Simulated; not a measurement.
input.yaml

```yaml
crystal:
  lattice:
    - [2.6166223199, 0.0, 0.0]
    - [-1.3083111599, 2.2660614011, 0.0]
    - [0.0, 0.0, 8.5388227841]
  atoms:
    - { symbol: Rh, position: [0.0, 1.0, 0.0] }
    - { symbol: Rh, position: [0.0, 1.0, 0.5] }
    - { symbol: Rh, position: [0.3333333333, 0.6666666667, 0.25] }
    - { symbol: Rh, position: [0.6666666667, 0.3333333333, 0.75] }
hamiltonian:
  xc: r2scan
  pseudopotentials:
    kind: paw
    paw:
      Rh: "pseudopotentials/Rh.paw"
basis:
  ecutwfc: 500
  fft_grid_basis: typed
kpoints:
  mp_grid: { grid: [15, 15, 4], shift: [0, 0, 0] }
magnetization:
  spin_polarized: false
scf:
  occupations: { method: fermi_dirac, width: 0.1 }
  lower_state_search: "off"
output:
  stress: true
  write_density: true
  write_potential: true
  elf: true
  volumetric_format: npy
```

Terminal output

```
Engine: dft, x86_64-unknown-linux-gnu
Pseudopotentials: kind: paw
Pseudopotential: Rh, paw, valence charge 17, recommended cutoff 500 eV (meta_gga) 
Functional definition: r2SCAN
  parameter k0 = 0.174
  parameter k1 = 0.065
  parameter a1 = 4.9479
  exchange = r2scan_x(k0 = k0, k1 = k1, a1 = a1)
  correlation = r2scan_c
Crystal: 4 atoms, lattice volume = 50.630 Å³
Basis set: ecut = 500 eV, 1279 PW (Γ), exchange–correlation on 80×80×256 points (64 copies of the dense FFT grid, shifted against one another)
Bands: 41, of which v1, the nominal top of the filled ones, is band 34 counted from 1 (33 counted from 0)
Symmetry: 24 space group operations
Space group: P63/mmc (ITA 194), of the structure as read, at distance tolerance 3.7e-5 Å
k-points: 81 of 900
Non-local potential: Rh, projectors of the file, l = 0: 3, l = 1: 2, l = 2: 2, l = 3: 1
PAW form: soft (Blöchl's): semilocal exchange-correlation on the pseudo side does not see the compensation charge
PAW frozen core: Rh, regenerated for the run's functional (the file was generated under x = pbe(κ = 0.804, μ = 0.2195149727645171), c = pbe(β = 0.06672455060314922))
PAW one-centre angular grid: Rh, 590 points (default); XC on 160 Gauss nodes
Initial density: superposition of atomic densities (neutral atoms: chi_scale 0, normalization atom), corrected by the library's trained network
Initial wavefunctions: pseudopotential atomic-orbital guess
Functional: x = r2scan, c = r2scan; τ floored in thin density (d = 2e-4 eV/Å³)
SCF iter   1: F=-25660.722276 eV  HF=-25660.670794 eV  |F-HF|=5.15e-2  |Δ(HF+E_count)|=         —  Δρ=1.20e-2  dr2=1.97e-2  dr2_τ=4.95e-2  ethr=1.77e-3  ⟨swp⟩=5.9  Hψ=12191  notcnv=0  defer=9
SCF iter   2: F=-25660.728070 eV  HF=-25660.727677 eV  |F-HF|=3.94e-4  |Δ(HF+E_count)|=   5.69e-2  Δρ=7.49e-3  dr2=9.89e-3  dr2_τ=1.23e-3  ethr=2.90e-5  ⟨swp⟩=2.0  Hψ=5938  notcnv=0  defer=17
SCF iter   3: F=-25660.728058 eV  HF=-25660.729312 eV  |F-HF|=1.25e-3  |Δ(HF+E_count)|=   1.64e-3  Δρ=3.22e-3  dr2=3.51e-3  dr2_τ=3.93e-4  ethr=1.45e-5  ⟨swp⟩=1.2  Hψ=3767  notcnv=0  defer=17
SCF iter   4: F=-25660.729490 eV  HF=-25660.729775 eV  |F-HF|=2.85e-4  |Δ(HF+E_count)|=   4.62e-4  Δρ=8.03e-4  dr2=3.97e-4  dr2_τ=5.83e-5  ethr=5.16e-6  ⟨swp⟩=2.3  Hψ=5123  notcnv=0  defer=17
SCF iter   5: F=-25660.729785 eV  HF=-25660.729777 eV  |F-HF|=7.48e-6  |Δ(HF+E_count)|=   2.63e-6  Δρ=2.09e-4  dr2=1.02e-5  dr2_τ=2.52e-6  ethr=5.84e-7  ⟨swp⟩=1.4  Hψ=4016  notcnv=0  defer=17
SCF iter   6: F=-25660.729789 eV  HF=-25660.729788 eV  |F-HF|=8.46e-7  |Δ(HF+E_count)|=   1.11e-5  Δρ=5.36e-5  dr2=1.52e-6  dr2_τ=6.76e-8  ethr=1.50e-8  ⟨swp⟩=2.2  Hψ=5206  notcnv=0  defer=17
SCF iter   7: F=-25660.729790 eV  HF=-25660.729790 eV  |F-HF|=8.90e-8  |Δ(HF+E_count)|=   1.36e-6  Δρ=2.16e-5  dr2=1.83e-7  dr2_τ=8.38e-9  ethr=2.23e-9  ⟨swp⟩=2.0  Hψ=4775  notcnv=0  defer=17
SCF iter   8: F=-25660.729790 eV  HF=-25660.729790 eV  |F-HF|=7.44e-9  |Δ(HF+E_count)|=   1.68e-7  Δρ=4.95e-6  dr2=5.33e-9  dr2_τ=6.35e-10  ethr=1.47e-10  ⟨swp⟩=9.8  Hψ=21746  notcnv=0
SCF 1 converged in 8 iterations: F = -25660.729790 eV  dr2 = 5.33e-9
SCF converged after 8 iterations
Free energy (F): -25660.729790 eV
Harris-Foulkes:  -25660.729790 eV  (|F-HF|=7.44e-9)
Internal energy: -25660.575933 eV  (E = F + TS)
E sigma→0 (E₀):  -25660.652861 eV
Entropy (-TS):   -0.153857 eV (-38.464 meV/atom)
Fermi energy:    24.710495 eV
--- Per-component energies (eV) ---
  E_band       = -263.557118
  E_kinetic    = 2306.045065
  E_local      = -5851.989822  (includes V_loc(G=0)·N_el)
  E_nonlocal   = 1422.141402
  E_hartree    = 2069.353070
  E_xc         = -872.155220
  E_vxc        = -1263.855809  (∫ρ·V_xc dr)
  E_paw        = -14417.704671  (= ΣΔE_a)
  E_vpaw       = -1099.991264  (= ΣTr[D̂ρ^β])
  E_aug_tail   = 0.002076  (compensation charges beyond the density's cutoff)
  E_vtau       = 85.382401  (kinetic-family band-sum trace: ∫τ·v_τ [+ j·A + Jᵃ·Aᵃ] dr)
  E_ewald      = -10314.787995
  E_core_change = -1.479838  (= ΣΔE_core)
  E_smearing   = -0.153857  (= −TS)
  E_closure    = -0.000000  (closes the sum)
  Σ components = -25660.729790   (vs F -25660.729790, Δ=0.00e0)
--- Stress (GPa, compression-positive) ---
       28.661065       0.000000       0.000000
        0.000000      28.661065       0.000000
        0.000000       0.000000      28.938035
  P = ⅓ Tr σ = 28.7534 GPa (287.534 kbar)
--- Band table (eV; the first three rows and the last of 81) ---
  k-point 0: bands = ["-56.7301", "-56.6521", "-56.6315", "-56.5526", "-24.2649", "-23.7655", "-23.7555", "-23.3789", "-23.3789", "-23.3210", "-23.3210", "-23.2952", "-23.2952", "-23.2366", "-23.2366", "-23.2346", "15.9061", "17.6181", "17.7878", "17.8088", "20.9641", "20.9641", "21.0265", "21.0353", "21.0353", "21.0680", "21.0771", "21.4763", "21.4763", "21.6191", "21.6191", "22.9687", "22.9687", "23.6763", "23.6763", "24.2910", "24.2910", "25.2155", "25.2155", "25.5288", "34.6955"]
  k-point 1: bands = ["-56.7235", "-56.6770", "-56.6065", "-56.5593", "-24.2272", "-23.9560", "-23.5619", "-23.3737", "-23.3737", "-23.3378", "-23.3378", "-23.2784", "-23.2784", "-23.2754", "-23.2419", "-23.2419", "16.0841", "17.2623", "17.6708", "17.9206", "20.7194", "21.0003", "21.0153", "21.0153", "21.0917", "21.0917", "21.3947", "21.3947", "21.5244", "21.5244", "22.0674", "23.0886", "23.0886", "23.5743", "23.5743", "24.4558", "24.4558", "24.9023", "25.0975", "25.0975", "35.4787"]
  k-point 2: bands = ["-56.7047", "-56.7047", "-56.5784", "-56.5784", "-24.1193", "-24.1193", "-23.3910", "-23.3910", "-23.3591", "-23.3591", "-23.3591", "-23.3591", "-23.2568", "-23.2568", "-23.2568", "-23.2568", "16.5828", "16.5828", "17.8038", "17.8038", "20.8221", "20.8221", "21.1317", "21.1317", "21.1317", "21.1317", "21.3493", "21.3493", "21.3493", "21.3493", "23.3419", "23.3419", "23.3419", "23.3419", "23.5164", "23.5164", "24.7962", "24.7962", "24.7962", "24.7962", "37.3047"]
  k-point 80: bands = ["-56.5208", "-56.5208", "-56.5003", "-56.5003", "-24.0251", "-24.0251", "-23.9894", "-23.9894", "-23.8437", "-23.8437", "-23.8211", "-23.8211", "-23.5050", "-23.5050", "-23.4951", "-23.4951", "18.5973", "18.5973", "19.3388", "19.3388", "19.7678", "19.7678", "19.9530", "19.9530", "21.0132", "21.0132", "21.0227", "21.0227", "22.5954", "22.5954", "23.4025", "23.4025", "24.8699", "24.8699", "25.1781", "25.1781", "32.4731", "32.4731", "32.7613", "32.7613", "33.5873"]
```

Launched by

```sh
dft run input.yaml --threads 1 --pin off --max-ram 3584MiB --backend cpu --events-out ev --progress --plain --runs-dir out
```

On 1 thread of Intel(R) Xeon(R) Platinum 8259CL CPU @ 2.50GHz (Skylake/Cascade Lake) (shared host) this took about 35 s of wall time and 35 s of CPU time.
